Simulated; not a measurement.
Two states of TiO

```
Ti O
1.0
     4.58501    2.29251    2.29251
     2.29251    4.58501    2.29251
     2.29251    2.29251    4.58501
Ti O
2 2
Direct
  0.00000 0.00000 0.00000
  0.50000 0.50000 0.50000
  0.25000 0.25000 0.25000
  0.75000 0.75000 0.75000
```

Level: r2SCAN; 500 eV; 6×6×6 Γ-centred mesh; fermi-dirac occupations (width 0.1 eV); the program, fixed geometry.

State A: Ti1 up, Ti2 down (collinear spin). State B: Ti1 up, Ti2 up (collinear spin).

Task: Compare the two self-consistent states.

Result: State A is lower by 100.7 meV an atom at zero smearing; in free energy at this smearing B lies +95.0 meV an atom from A.

| state | free energy (meV/atom) | largest moment in a small sphere (μB) | net moment (μB/cell) | gap on mesh (eV) | pressure (GPa) | largest force (eV/Å) |
| --- | --- | --- | --- | --- | --- | --- |
| A | 0.0 | 1.20 | 0.00 | metal | -25.1 | 0.00 |
| B | 95.0 | 0.95 | 2.65 | metal | -26.4 | 0.00 |

Origin: a known structure type with other elements, at an estimated volume, so it need not be a known compound. Caveats: the k mesh is coarse if the cell is a metal; atoms or cell far from equilibrium.

Time and hardware: of two timed runs behind this (inputs of 4 atoms), the shorter needed 53 s of wall time and the longer 60 s, on one thread (processor not recorded). The program was a development build.
